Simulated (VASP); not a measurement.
**LiO: single point with PBE**

Crystal: LiO.

```
Li O
1.0
     2.58965    0.00000    0.00000
    -1.29483    2.24270    0.00000
     0.00000    0.00000    5.53302
Li O
2 2
Direct
  0.00000 0.00000 0.00000
  0.00000 0.00000 0.50000
  0.33333 0.66667 0.75000
  0.66667 0.33333 0.25000
```

The cell was built by a generator and needn't be a form met in nature.

```
Program                : VASP 6.6.1
Task                   : single point
Functional             : PBE
Potentials or basis    : VASP PAW PBE potentials, release 64 (Li_sv, O)
Cutoff                 : 520 eV
k mesh                 : 21 × 21 × 8
Occupations            : gaussian, width 0.1 eV
Spin                   : no spin polarisation
Dipole correction      : no
Further INCAR settings : ALGO = Fast; EDIFF = 1e-06; NBANDS = 17
```

The band gap on the k mesh is none (metal or under the smearing width).

Levels at points of the mesh, in eV from the Fermi level:
| k point | band 6 | band 7 | band 8 | band 9 | band 10 | band 11 | band 12 | band 13 |
| --- | --- | --- | --- | --- | --- | --- | --- | --- |
| (0.00, 0.00, 0.00) | -1.10 | 0.84 | 0.84 | 0.92 | 0.92 | 9.03 | 12.06 | 14.09 |
| (0.00, 0.00, 0.50) | -2.31 | 0.88 | 0.88 | 0.88 | 0.88 | 10.72 | 10.72 | 15.13 |

Wall time 100 s on 1 thread of Intel(R) Xeon(R) Platinum 8488C (Sapphire Rapids), with other jobs on the host, peak memory 0.21 GiB.
